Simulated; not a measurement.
Two states of CaMnO$_{3}$

```
CELL_PARAMETERS angstrom
3.86390 3.86390 0.00000
3.86390 -3.86390 0.00000
0.00000 0.00000 3.86390
ATOMIC_POSITIONS crystal
Ca 0.00000 0.00000 0.00000
Ca 0.50000 0.50000 0.00000
Mn 0.00000 0.50000 0.50000
Mn 0.50000 0.00000 0.50000
O 0.00000 0.50000 0.00000
O 0.50000 0.00000 0.00000
O 0.25000 0.75000 0.50000
O 0.75000 0.25000 0.50000
O 0.25000 0.25000 0.50000
O 0.75000 0.75000 0.50000
```

Single point with PBE, with U_eff = 6.24 eV on Mn d, V = 0.65 eV between Mn d and O p within 2.318 Å (all-electron-ortho-atomic projectors). Cutoff 420 eV, PAW datasets, 4×4×6 Γ-centred k mesh, fermi-dirac filling (width 0.1275 eV).

State A: Mn3 up, Mn4 up (collinear spin). State B: Mn3 up, Mn4 down (collinear spin).

**Question.** Compare the two self-consistent states.

**Answer.** State A is lower by 1.3 meV an atom at zero smearing; in free energy at this smearing B lies +5.4 meV an atom from A. So small a gap isn't resolved on this mesh where a state is a metal.

```json
{"state": "A", "free energy (meV/atom)": "0.0", "largest moment in a small sphere (μB)": "3.12", "net moment (μB/cell)": "6.42", "gap on mesh (eV)": "metal", "pressure (GPa)": "-2.8", "largest force (eV/Å)": "0.00"}
{"state": "B", "free energy (meV/atom)": "5.4", "largest moment in a small sphere (μB)": "2.98", "net moment (μB/cell)": "0.00", "gap on mesh (eV)": "metal", "pressure (GPa)": "-5.7", "largest force (eV/Å)": "0.00"}
```

Origin: a known structure type with other elements, at an estimated volume, so it need not be a known compound. Caveats: another magnetic order, which this cell may not hold, can open a gap.

Run times: of two timed runs behind this (inputs of 10 atoms), the shorter took 55 s of wall time and the longer 74 s, on 2 threads (processor not recorded). The program was a development build.
